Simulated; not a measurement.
Level of theory: DFT PBE, scalar-relativistic, plane waves, PAW. All cells share a 420 eV cutoff and Γ-centred k meshes spaced at most about 0.3 Å⁻¹ (about 0.25 or finer for metals, 2π included). No spin polarisation.

Temperature and zero-point effects are left out.

Task: Which of these relaxed structures of TaAl5B is the lowest in energy?
1.

```xyz
7
Lattice="3.1966 0.0000 0.0000 0.0000 3.1966 0.0000 0.0000 0.0000 10.7289" Properties=species:S:1:pos:R:3 pbc="T T T"
Ta    0.0000    0.0000    0.0000
Al    1.5983    1.5983    8.6349
Al    1.5983    1.5983    2.0940
Al    0.0000    0.0000    7.0540
Al    0.0000    0.0000    3.6750
Al    1.5983    1.5983    5.3645
B     1.5983    1.5983    0.0000
```

2.

```xyz
14
Lattice="1.8204 -18.5981 0.0000 1.8204 18.5981 0.0000 0.0000 0.0000 3.0526" Properties=species:S:1:pos:R:3 pbc="T T T"
Ta    1.8204    1.2643    0.7632
Ta    1.8204   -1.2643    2.2895
Al    1.8204  -10.0419    2.2895
Al    1.8204   10.0419    0.7632
Al    1.8204   -7.1194    2.2895
Al    1.8204  -15.7991    2.2895
Al    1.8204   15.7991    0.7632
Al    1.8204   -4.1980    2.2895
Al    1.8204   12.9660    0.7632
Al    1.8204    4.1980    0.7632
Al    1.8204  -12.9660    2.2895
Al    1.8204    7.1194    0.7632
B     1.8204  -18.1550    2.2895
B     1.8204   18.1550    0.7632
```

3.

```xyz
14
Lattice="2.9729 0.0000 0.0000 -1.4864 2.5746 0.0000 0.0000 0.0000 28.3461" Properties=species:S:1:pos:R:3 pbc="T T T"
Ta    0.0000    0.0000   12.4585
Ta    0.0000    0.0000   15.8876
Al    1.4864    0.8582    7.9212
Al    0.0000    0.0000    5.6914
Al    0.0000    1.7164    3.4155
Al    1.4864    0.8582    1.1458
Al    0.0000    1.7164   27.2003
Al    1.4864    0.8582   18.1423
Al    0.0000    1.7164   10.2038
Al    0.0000    0.0000   22.6547
Al    1.4864    0.8582   24.9306
Al    0.0000    1.7164   20.4249
B     0.0000    1.7164   14.1757
B     1.4864    0.8582   14.1704
```

Result: 3. The next of these, cell 2, lies 26 meV/atom higher. Forms: cell 3 P-3m1; cell 2 Cmcm; cell 1 P4/mmm. Counting Al or Ta atoms around B (for each partner element, those within 1.25 times its shortest distance or 1.15 times the sum of covalent radii, where it is the nearest in units of that sum or under 1.3; a plus sign parts groups by distance over the sum of covalent radii): cell 3 has B 6; cell 2 has B 6+1; cell 1 has B 4+2. Cell 3 holds B–B nets (shortest 1.72 Å); cell 2 holds B–B chains (shortest 1.76 Å) (bonds between like non-metal atoms; other contacts aren't counted). All come from invented guesses.

For metals, differences of a few meV/atom aren't resolved. These runs have no spin–orbit coupling, which can matter for Ta. Cells relaxed within their symmetry can be saddle points. Some types were kept out of the candidates beforehand, so the set may lack a known form.
